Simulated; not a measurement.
The numbers come from plane-wave PAW DFT: PBE, no spin polarisation, 420 eV, 8×8×9 Γ-centred k points, fermi-dirac occupations (width 0.0219 eV). Nothing was relaxed.

Computed maps in the lattice plane spanned by b (left to right, 4.12 Å, 12 points from zero) and c (bottom to top, 3.84 Å, 12 points from zero), 90° apart, at height 0.500 along a. The fields are smooth PAW ones with compensation charges, not the true ones near nuclei.

Valence density. Digits on a logarithmic scale: 0 up to 0.03 e/Å³, each further digit a factor of 1.6, 9 from 1.3 e/Å³ up:
```
445799999754
555689998655
776667876667
997656665679
999655555699
999654445699
999655555699
997656665679
776667876667
555689998655
445799999754
445799999754
```

ELF. Ten even steps from '0' (0.08) to '9' (0.76):
```
123378787332
002347774320
211333333311
993133333139
698123332189
079113331197
698123332189
993133333139
211333333311
002347774320
123378787332
223387278332
```

Question: The cell is NbIr. Which atoms lie within 0.2 Å of this plane, and where (fractions of b and c)?

Answer: Ir at (0.50, 0.00), Nb at (0.00, 0.50). The whole cell:
```xyz
4
Lattice="4.1174 0.0000 0.0000 0.0000 4.1174 0.0000 0.0000 0.0000 3.8378" Properties=species:S:1:pos:R:3 pbc="T T T"
Ir    2.0587    2.0587    0.0000
Ir    0.0000    0.0000    0.0000
Nb    0.0000    2.0587    1.9189
Nb    2.0587    0.0000    1.9189
```

Origin: a known structure type with other elements, at an estimated volume, so it need not be a known compound.

Cost: the run behind this (4 atoms in its input) took 33 s on one thread (processor not recorded). The program was a development build.
